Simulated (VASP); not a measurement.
Crystal: Si3P4.

```
Si P
1.0
    -2.62529    2.62229    5.18985
     2.58137   -2.52724    5.12038
     5.19773    5.00165  -10.28466
Si P
6 8
Direct
  0.76141 0.23666 0.25035
  0.71265 0.23293 0.73322
  0.23418 0.78300 0.24507
  0.25553 0.75675 0.73695
  0.49600 0.49913 0.99142
  0.52074 0.50376 0.49936
  0.30372 0.86898 0.97427
  0.35189 0.86220 0.50420
  0.90020 0.34566 0.00702
  0.88249 0.33271 0.50946
  0.11719 0.11721 0.21789
  0.13479 0.14384 0.74834
  0.62992 0.65515 0.25289
  0.67538 0.67992 0.78359
```

The cell was built by a generator and needn't be a form met in nature.

```yaml
Program: VASP 6.6.1
Task: relaxation of cell and atoms
Functional: PBE
Potentials_or_basis: VASP PAW PBE potentials, release 64 (Si, P)
Cutoff: 520 eV
k_mesh: 5 × 5 × 5
Occupations: gaussian, width 0.15 eV
Spin: no spin polarisation
```

At the start: pressure -1.6 GPa; volume 19.54 Å³/atom.

Question: How do energy, volume and symmetry change on relaxing?

Answer: Over 18 steps the energy falls by 134.7 meV/atom and the volume is 19.19 Å³/atom (-1.8 %); space group Ama2 (No. 40, to 0.05 Å).

The path:
| step | energy change (eV) | largest force (eV/Å) | pressure (GPa) | volume (Å³) |
| --- | --- | --- | --- | --- |
| 1 | 0.0000 | 2.7666 | -1.58 | 273.59 |
| 2 | -1.4772 | 1.1108 | -0.22 | 265.97 |
| 3 | -1.4797 | 1.0998 | -0.06 | 265.62 |
| 4 | -1.7173 | 0.7896 | 0.75 | 264.16 |
| 5 | -1.7184 | 0.8126 | 0.83 | 264.05 |
| 6 | -1.8251 | 0.4248 | -0.13 | 267.41 |
| 7 | -1.8331 | 0.4156 | -0.40 | 268.52 |
| 8 | -1.8621 | 0.2042 | 0.19 | 267.23 |
| 9 | -1.8633 | 0.2029 | 0.36 | 266.92 |
| 10 | -1.8753 | 0.1359 | 0.02 | 268.21 |
| 11 | -1.8756 | 0.1522 | -0.03 | 268.46 |
| 12 | -1.8812 | 0.0960 | -0.11 | 268.83 |
| 13 | -1.8814 | 0.1141 | -0.12 | 268.91 |
| 14 | -1.8837 | 0.0584 | 0.07 | 268.36 |
| 15 | -1.8840 | 0.0623 | 0.16 | 268.14 |
| 16 | -1.8853 | 0.0410 | -0.05 | 268.74 |
| 17 | -1.8853 | 0.0405 | -0.06 | 268.73 |
| 18 | -1.8859 | 0.0262 | -0.03 | 268.61 |

Final structure:
```cif
data_structure
_symmetry_space_group_name_H-M 'P 1'
_symmetry_Int_Tables_number 1
_cell_length_a 6.2722
_cell_length_b 6.2702
_cell_length_c 12.5446
_cell_angle_alpha 131.817
_cell_angle_beta 131.781
_cell_angle_gamma 70.559
_cell_volume 268.61
loop_
_atom_site_label
_atom_site_type_symbol
_atom_site_fract_x
_atom_site_fract_y
_atom_site_fract_z
_atom_site_occupancy
Si1 Si 0.74862 0.25251 0.24630 1
Si2 Si 0.74796 0.25124 0.74738 1
Si3 Si 0.24635 0.75074 0.24676 1
Si4 Si 0.24951 0.75124 0.74624 1
Si5 Si 0.49618 0.50283 0.99662 1
Si6 Si 0.50102 0.49942 0.49691 1
P1 P 0.34380 0.88560 0.99617 1
P2 P 0.34454 0.88265 0.49733 1
P3 P 0.87905 0.34623 0.99686 1
P4 P 0.88334 0.34511 0.49582 1
P5 P 0.11604 0.11778 0.22818 1
P6 P 0.11409 0.11915 0.72813 1
P7 P 0.65028 0.65754 0.26517 1
P8 P 0.65532 0.65587 0.76617 1
```

Timing: the PBE cell relaxation behind this (14 atoms in its input) took 12 min of wall time on 8 MPI ranks of Intel Xeon Platinum 8488C (Sapphire Rapids). Command: `mpirun -np 8 vasp_std > vasp.out`. The host was shared with other jobs.
